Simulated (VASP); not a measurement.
Wanted: the native input for a VASP 6.6.1 run.

- Task: relaxation of the atoms
- Functional: PBE
- Dispersion: D3(BJ)
- Potentials or basis: VASP PAW PBE potentials, release 64 (C, O)
- Cutoff: 450 eV
- k mesh: 1 × 1 × 1
- Occupations: gaussian, width 0.005 eV
- Spin: no spin polarisation
- Further INCAR settings: ALGO = Normal; EDIFF = 1e-06; ISYM = 0; IBRION = 2; EDIFFG = -0.01; NSW = 80

The structure of CO lies in POSCAR:

```
CO
1.0
   14.0000000000      0.0000000000      0.0000000000
    0.0000000000     14.5000000000      0.0000000000
    0.0000000000      0.0000000000     15.0000000000
C O
1 1
Direct
    0.5019266500      0.4989812700      0.4628489100
    0.4980733500      0.5010187300      0.5371510900
```

These files were run (other wordings do the same):

INCAR

```
SYSTEM = CO
ALGO = Normal
EDIFF = 1E-6
EDIFFG = -0.01
ENCUT = 450
GGA = PE
IBRION = 2
ISIF = 2
ISMEAR = 0
ISYM = 0
IVDW = 12
LASPH = .True.
LCHARG = .False.
LREAL = .False.
LWAVE = .False.
NELM = 200
NSW = 80
PREC = Accurate
SIGMA = 0.005
```

KPOINTS

```
k-points
0
Gamma
  1 1 1
  0 0 0
```

Potentials or basis: VASP PAW PBE potentials, release 64 (C, O).

The run is started by

```sh
$ cat potpaw_PBE.64/C/POTCAR potpaw_PBE.64/O/POTCAR > POTCAR
$ mpirun -np 2 vasp_gam > vasp.out
```

Results of the run:

```json
{
  "Energy gained by relaxing": "22.4 meV/atom",
  "Ionic steps": "13",
  "Largest force after relaxing": "0.007 eV/Å",
  "Gap between the frontier levels": "6.91 eV",
  "Dispersion energy per atom": "-0.006 eV"
}
```

Caveat: the standard files for N, O and F lose accuracy on very short bonds.

Wall time 7.2 min on 2 MPI ranks on Intel(R) Xeon(R) Platinum 8259CL CPU @ 2.50GHz (Skylake/Cascade Lake), with other jobs on the host, peak memory 1.1 GiB a rank.
